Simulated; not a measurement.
Method: DFT PBE, scalar-relativistic, plane waves, PAW. Settings of the last relaxation (6-atom cell): 420 eV, 6×6×6 k points, Gaussian smearing of 0.10 eV, no spin polarisation.

Energies over the elements count from the elements' standard structures at the same level, with no fitted energy shifts.

Q: Give a relaxed trial structure of a trigonal metal made of I and Na, with a formation energy near −0.53 eV/atom and a density near 1.72 g/cm³, in a cell of 6 atoms.

A: Na₂I, space group R-3m (No. 166). Na on a site of symmetry 2/m has 2 I at 3.07 Å and 6 Na at 4.54 Å; Na on a site of symmetry -3m has 2 I at 3.07 Å and 6 Na at 4.54 Å; I has 4 Na at 3.07 Å.

```
CELL_PARAMETERS angstrom
4.54371 2.62331 4.67627
-4.54371 2.62331 4.67627
0.00000 -5.24662 4.67627
ATOMIC_POSITIONS crystal
Na 0.50000 0.00000 0.50000
Na 0.00000 0.50000 0.50000
Na 0.00000 0.00000 0.00000
Na 0.50000 0.50000 0.00000
I 0.21919 0.21919 0.21919
I 0.78081 0.78081 0.78081
```

| Item | Value |
| --- | --- |
| Volume per atom | 55.74 Å³ |
| Density | 1.72 g/cm³ |
| Energy over the elements | −0.53 eV/atom |
| Gap on the 6×6×6 mesh of the 6-atom cell | 0 eV (a metal) |

The structure comes from a generated guess, relaxed at this level; another structure or a mixture of phases may lie lower. Other answers may fit too; this one was computed.

These runs have no spin–orbit coupling, which can matter for I. The reference form of I is held partly by dispersion forces, which this level lacks. Symmetry constrained the relaxation, so the result can be a saddle point.

Wall times with 6 atoms in the input, where recorded: PBE single point, 5.6 s; PBE cell relaxation (3 runs), 92 s to 6 min each. They ran on one thread of Intel Xeon at 2.5 GHz (Skylake/Cascade Lake). Launch command: `dft run input.yaml --threads 1 --pin off --max-ram 2560MiB --backend cpu --events-out ev --progress --plain --runs-dir out`. The times give a sense of scale, and aren't a controlled comparison. The hosts were shared, and the program was a development build.
